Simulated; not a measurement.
A crystal relaxed with r2SCAN has space group Cm (No. 8) and a = 13.843 Å, b = 3.446 Å, c = 8.535 Å, β = 101.1°.

```
atom  site       x       y       z
  Xx    2a  0.1329  0.5000  0.4852
  Xx    2a  0.3629  0.0000  0.5106
  Xx    2a  0.0353  0.0000  0.8135
  Xx    2a  0.1905  0.5000  0.1372
  Xx    2a  0.3162  0.0000  0.8703
  Sc    2a  0.4706  0.5000  0.1862
   O    2a  0.1204  0.0000  0.2777
   O    2a  0.3347  0.5000  0.0445
   O    2a  0.2855  0.5000  0.3827
   O    2a  0.4640  0.0000  0.3237
   O    2a  0.0255  0.5000  0.6501
   O    2a  0.0040  0.5000  0.9997
   O    2a  0.1796  0.0000  0.9708
   O    2a  0.2048  0.0000  0.6266
   O    2a  0.3731  0.5000  0.7212
```

r2SCAN gives an indirect gap of 4.42 eV, from Γ to Y₂; the least direct gap is 4.61 eV at Γ. With HSE06 the valence top lies at Γ and the conduction bottom at Y₂, 5.50 eV higher; the smallest vertical gap, at Γ, is 5.72 eV. With PBE the valence top lies at Γ and the conduction bottom at Y₂, 3.91 eV higher; the smallest vertical gap, at Γ, is 4.09 eV. Meshes: r2SCAN 8×8×4, HSE06 4×4×2, PBE 8×8×4. r2SCAN's ε∞ is 4.0, 4.2 and 4.1 along x, y and z.

Task: Which element is Xx?
A. Lu
B. La
C. Y

Result: C. Xx is Y: Y5ScO9 on the sites of the B-type structure (relaxed group Cm). Y is surrounded by 7 O at 2.23–2.47 Å; Y is surrounded by 7 O at 2.20–2.57 Å; Y is surrounded by 6 O at 2.18–2.44 Å; Y is surrounded by 7 O at 2.22–2.62 Å; Sc is surrounded by 6 O at 2.03–2.45 Å; O is surrounded by 1 Sc at 2.07 Å and 4 Y at 2.41–2.45 Å; O is surrounded by 1 Sc at 2.03 Å and 3 Y at 2.26–2.28 Å (further sites aren't listed).

No spin polarisation and no zero-point or thermal motion; the cell was built from a prototype and may be hypothetical.

The meshes of the hybrids are coarse, so their gaps aren't converged to the digits shown.

For a response run the program warns that the ground state's bands aren't all converged, so ε∞ carries an extra error.

Timing: 7 timed runs behind this (inputs of 15 atoms) took 21 s to 3.6 min of wall time each (median 1.7 min), on one NVIDIA H100 GPU, with 2 threads of AMD EPYC 7R13 (Zen 3). Of these: r2SCAN single point, 21 s; PBE band structure, 25 s; HSE06 single point, 94 s; PBE relaxation, 2 min; r2SCAN relaxation, 2.2 min. Each time covers all that its run computed. The hosts were shared with other jobs. The program was a development build.
